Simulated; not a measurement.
Molecular dynamics on a 1×1×1 supercell (4 atoms) of Rb3Bi (BiF3 type), relaxed with r2SCAN. Forces come from r2SCAN in a PAW code: a Nosé-Hoover thermostat at fixed volume, 1700 K, steps of 1 fs. Classical nuclei, no spin polarisation; a few dozen steps show the first response, not equilibrium. The structure comes from a prototype and may be hypothetical.

```yaml
crystal:
  lattice:
    - [0.0, 4.4942543246, 4.4942543246]
    - [4.4942543246, 0.0, 4.4942543246]
    - [4.4942543246, 4.4942543246, 0.0]
  atoms:
    - { symbol: Rb, position: [0.25, 0.25, 0.25] }
    - { symbol: Rb, position: [0.75, 0.75, 0.75] }
    - { symbol: Rb, position: [0.5, 0.5, 0.5] }
    - { symbol: Bi, position: [0.0, 0.0, 0.0] }
kpoints:
  mp_grid: { grid: [4, 4, 4] }
hamiltonian:
  xc: r2scan
scf:
  occupations: { method: fermi_dirac, width: 0.146 }
md:
  ensemble: nvt_nose_hoover
  temperature: 1700
  timestep: 1.0
  n_steps: 30
  initial_velocities: maxwell_boltzmann
  seed: 2397
```

Run as `dft run input.yaml --threads 4 --pin off --max-ram 3686MiB --backend cpu --events-out ev --progress --plain --runs-dir out`.

**Question.** What wall time did it need on 4 threads of Arm Neoverse V1 (shared host), and how much host memory at the peak?

**Answer.** About 3 min, with a peak of 1 GiB.

**Question.** How do temperature and energy develop?

**Answer.** The temperature goes from 1700 K to 1434 K in 30 fs. 
```tsv
step	t (fs)	T (K)	free energy F from step 0 (meV/atom)	kinetic energy (meV/atom)	largest force (eV/Å)
0	0	1700	0.0	164.8	0.00
1	1	1700	0.0	164.8	0.01
2	2	1699	0.1	164.7	0.03
3	3	1697	0.3	164.6	0.04
4	4	1695	0.5	164.4	0.06
5	5	1693	0.7	164.1	0.07
6	6	1689	1.0	163.8	0.09
7	7	1686	1.4	163.4	0.11
8	8	1681	1.8	163.0	0.12
9	9	1676	2.3	162.5	0.14
10	10	1671	2.9	161.9	0.15
11	11	1664	3.5	161.3	0.17
12	12	1657	4.1	160.7	0.19
13	13	1650	4.9	160.0	0.20
14	14	1642	5.6	159.2	0.22
15	15	1633	6.5	158.3	0.24
16	16	1624	7.4	157.4	0.25
17	17	1614	8.4	156.5	0.27
18	18	1604	9.4	155.5	0.29
19	19	1593	10.5	154.4	0.31
20	20	1581	11.6	153.3	0.32
21	21	1569	12.8	152.1	0.34
22	22	1556	14.0	150.9	0.36
23	23	1543	15.4	149.6	0.38
24	24	1529	16.7	148.2	0.40
25	25	1515	18.2	146.8	0.42
26	26	1500	19.6	145.4	0.44
27	27	1484	21.2	143.9	0.46
28	28	1468	22.8	142.3	0.48
29	29	1451	24.4	140.7	0.50
30	30	1434	26.1	139.0	0.52
```

Positions (Å) and forces (eV/Å) at step 30:
```
Rb   2.431   2.095   2.336    -0.338   0.330  -0.206
Rb   6.854   6.746   6.721    -0.178  -0.009   0.032
Rb   4.475   4.609   4.512     0.122  -0.118  -0.006
Bi  -0.114   0.013  -0.035     0.394  -0.203   0.180
```
